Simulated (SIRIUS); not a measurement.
CaF2: single point with PBE

CaF2:

```
CELL_PARAMETERS angstrom
3.60897 0.00000 0.00000
-1.80448 3.12546 0.00000
0.00000 0.00000 5.07890
ATOMIC_POSITIONS crystal
Ca 0.00000 0.00000 0.00000
F 0.33333 0.66667 0.18856
F 0.66667 0.33333 0.81144
```

The cell was built by a generator and needn't be a form met in nature.

- Program: SIRIUS 7.10.0
- Task: single point
- Functional: PBE
- Potentials or basis: SPMS 1.0 PBE (norm-conserving)
- Cutoff: 1152 eV
- Density cutoff: 4606 eV
- k mesh: 5 × 5 × 3
- Occupations: fermi-dirac, width 0.05 eV
- Spin: no spin polarisation

```json
{"Pressure": "-0.1 GPa", "Largest force": "0.014 eV/Å", "Band gap on the k mesh": "6.60 eV"}
```

Forces on the atoms (eV/Å):
```
Ca   0.000  0.000  0.000
F    0.000  0.000 -0.014
F    0.000  0.000  0.014
```

Stress tensor (GPa, compression positive):
```
-0.17  0.00  0.00
 0.00 -0.17  0.00
 0.00  0.00 -0.04
```

Run time: 80 s on 1 thread of Arm Neoverse V2, on a shared host, peak memory 0.52 GiB.

Caveat: an odd mesh through Γ misses points on the zone boundary, where band edges often lie.
